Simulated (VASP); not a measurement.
# CCl₂: screened Coulomb integrals of an active space by constrained RPA, by functional

CCl₂, molecule in box, 3 atoms in the cell.

| Functional | Screened Coulomb integral, mean over all pairs of target states (eV) | Bare Coulomb integral, mean over all pairs (eV) | Screened exchange between different states, mean (eV) | Bare exchange between different states, mean (eV) | Time (s) |
|---|---|---|---|---|---|
| PBE | 7.84 | 10.80 | 0.58 | 0.83 | 43 |
| LDA | 7.83 | 10.82 | 0.58 | 0.84 | 46 |
| r2SCAN | 8.04 | 10.80 | 0.58 | 0.82 | 131 |
| PBE0 | 8.13 | 10.72 | 0.58 | 0.80 | 125 |

## Input of the first row

INCAR.step1:
```
SYSTEM = CCl2
ENCUT = 420
PREC = Accurate
ISMEAR = -1
SIGMA = 0.02
LASPH = .TRUE.
EDIFF = 1E-7
GGA = PE
ALGO = Normal
NELM = 150
LWAVE = .TRUE.
LCHARG = .FALSE.
```

INCAR.step2, as INCAR.step1 but for:
```
- NELM = 150
+ NELM = 40
+ NELMIN = 12
+ NBANDS = 367
+ LOPTICS = .TRUE.
```

INCAR.step3:
```
SYSTEM = CCl2
ENCUT = 420
PREC = Accurate
ISMEAR = -1
SIGMA = 0.02
LASPH = .TRUE.
GGA = PE
ALGO = CRPA
NBANDS = 368
ENCUTGW = 80
PRECFOCK = Fast
LOCALIZED_BASIS = BLOCH
LWAVE = .FALSE.
LCHARG = .FALSE.
NCRPA_BANDS = 9 10
NTARGET_STATES = 9 10
```

KPOINTS:
```
k-points
0
Gamma
  1 1 1
```

POSCAR:
```
CCl2
1.0
   11.2400000000      0.0000000000      0.0000000000
    0.0000000000     10.5000000000      0.0000000000
    0.0000000000      0.0000000000     10.1000000000
Cl C
2 1
Direct
    0.5997242000      0.4529523800      0.5543960400
    0.4002758000      0.5714095300      0.4456039600
    0.4690925200      0.4285904700      0.4718118800
```

Commands (each step's output is kept before the next begins):
```
cat potpaw_PBE.64/Cl_GW/POTCAR potpaw_PBE.64/C_GW/POTCAR > POTCAR
cp INCAR.step1 INCAR
mpirun -np 8 vasp_std > vasp.out
cp INCAR.step2 INCAR
mpirun -np 8 vasp_std > vasp.out
cp INCAR.step3 INCAR
mpirun -np 8 vasp_std > vasp.out
```

Changes of the last row against the first:
```
(all steps)
+ LHFCALC = True
+ AEXX = 0.25
```

VASP 6.6.1 took 43 s on 8 cores (Intel Xeon 6975P-C (Granite Rapids)), a shared host.
